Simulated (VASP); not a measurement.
YN, 4 atoms in the cell. The structure is hexagonal, space group P6_3/mmc (No. 194). Conventional cell: a = 3.963 Å, b = 3.963 Å, c = 4.941 Å, α = 90.00°, β = 90.00°, γ = 120.00°. Around Y (site symmetry -6m2) lie 5 N at 2.29 to 2.47 Å. N (site symmetry -6m2) is surrounded by 5 Y at 2.29 to 2.47 Å. The cell was built by a generator and needn't be a form met in nature. The cell isn't the ideal one: epitaxial_xy strain -1.4%.

```yaml
Program: VASP 6.6.1
Task: single point
Functional: PBE
Potentials_or_basis: VASP PAW PBE potentials, release 64 (Y_sv, N)
Cutoff: 520 eV
k_mesh: 12 × 12 × 6
Occupations: fermi-dirac, width 0.02 eV
Spin: no spin polarisation
Dipole_correction: no
Further_INCAR_settings: ALGO = Fast; EDIFF = 1e-07; NBANDS = 24
```

Potentials or basis: VASP PAW PBE potentials, release 64 (Y_sv, N).

Command:

```sh
$ cat potpaw_PBE.64/Y_sv/POTCAR potpaw_PBE.64/N/POTCAR > POTCAR
$ mpirun -np 1 vasp_std > vasp.out
```

Hardware: 1 thread of AMD EPYC 9R45 96-Core Processor (Zen 5), with other jobs on the host.

Task: How long does it take, and how much memory?

Result: Wall time 2.7 min on 1 thread of AMD EPYC 9R45 96-Core Processor (Zen 5), with other jobs on the host, peak memory 0.25 GiB. Counts: scf iterations 31, k points 76.
